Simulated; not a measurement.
# TiSnS4: competing structures

All numbers below come from an electronic-structure code, DFT PBE, scalar-relativistic, plane waves, PAW. Settings: cutoff 420 eV, Γ-centred meshes spaced at most about 0.3 Å⁻¹, and about 0.25 Å⁻¹ or finer for metals (2π included), Gaussian smearing. No spin polarisation.

Energies over the elements count from the elements' standard structures at the same level, with no fitted energy shifts. The references include grey tin.

Temperature and zero-point effects are left out. Larger cells and other orderings weren't all tried, so the list isn't exhaustive. Weakly bound directions are ill-defined at this level, which has no dispersion term (P-3m1, P2/m), and this can change margins and order among such cells. Kohn–Sham gaps at this level usually fall short of measured ones. The zero gap of P2/m, Cmmm may come from the functional, which often closes small gaps. The reference form of S is held partly by dispersion forces, which this level lacks.

Invented guesses were relaxed alike, and ends that match in structure were merged. ΔE counts from the first row. Coordination counts S atoms around Sn and Ti (those within 1.25 times the shortest such distance or 1.15 times the sum of covalent radii). The ends were matched against large subsets of the Crystallography Open Database and the Materials Project, so a missing match doesn't prove that a structure is unreported.

| # | reached from | type and space group | atoms | Å³/atom | coordination | ΔE (meV/atom) | gap on mesh (eV) | in databases |
| --- | --- | --- | --- | --- | --- | --- | --- | --- |
| 1 | a cell proposed by chemical analogy | P-3m1 (No. 164) | 6 | 24.9 | Ti 6, Sn 6 | 0 | 0.51 | no match |
| 2 | a cell proposed by chemical analogy | P2/m (No. 10) | 6 | 25.2 | Ti 6, Sn 6 | 40 | 0.00 | no match |
| 3 | SbRhO4 type (Cmmm) | Cmmm (No. 65) | 6 | 21.9 | Ti 6, Sn 6 | 137 | 0.00 | no match |

The lowest: Space group P-3m1 (No. 164), trigonal, a = 3.574 Å, c = 13.493 Å. Ti has 6 S at 2.47 Å; around Sn lie 6 S at 2.56 Å; around S on its first site lie 3 Ti at 2.47 Å; S on its second site has 3 Sn at 2.56 Å. Its energy over the elements is −0.812 eV/atom. Whether it is stable depends on the other phases of the system, which aren't compared here. An observed structure of this formula, if there is one, may be missing.

Space group P-3m1 (No. 164). a = 3.574 Å, b = 3.574 Å, c = 13.493 Å, α = 90.00°, β = 90.00°, γ = 120.00°
```
atom  site  symmetry       x       y       z
  Ti    1a      -3m.  0.0000  0.0000  0.0000
  Sn    1b      -3m.  0.0000  0.0000  0.5000
   S    2d       3m.  0.3333  0.6667  0.1001
   S    2d       3m.  0.6667  0.3333  0.3872
```

The second: Space group P2/m (No. 10), monoclinic, a = 6.308 Å, b = 3.554 Å, c = 6.747 Å, β = 91.7°. Around Ti lie 6 S at 2.45–2.50 Å; Sn is surrounded by 6 S at 2.55–2.63 Å; S on its first site has 1 Ti at 2.50 Å and 2 Sn at 2.55 Å; S on its second site has 2 Ti at 2.45 Å and 1 Sn at 2.63 Å. Counting S atoms around Sn and Ti, the first and the second both have Ti 6, Sn 6. Cells relaxed within their symmetry can be saddle points.

```
CELL_PARAMETERS angstrom
6.30819 0.00000 0.00000
0.00000 3.55431 0.00000
-0.19966 0.00000 6.74436
ATOMIC_POSITIONS crystal
Ti 0.00000 0.00000 0.00000
Sn 0.50000 0.50000 0.00000
S 0.31559 0.00000 0.78501
S 0.68441 0.00000 0.21499
S 0.15519 0.50000 0.20902
S 0.84481 0.50000 0.79098
```

Some candidate types were left out of the draw beforehand, so a known form may be missing.
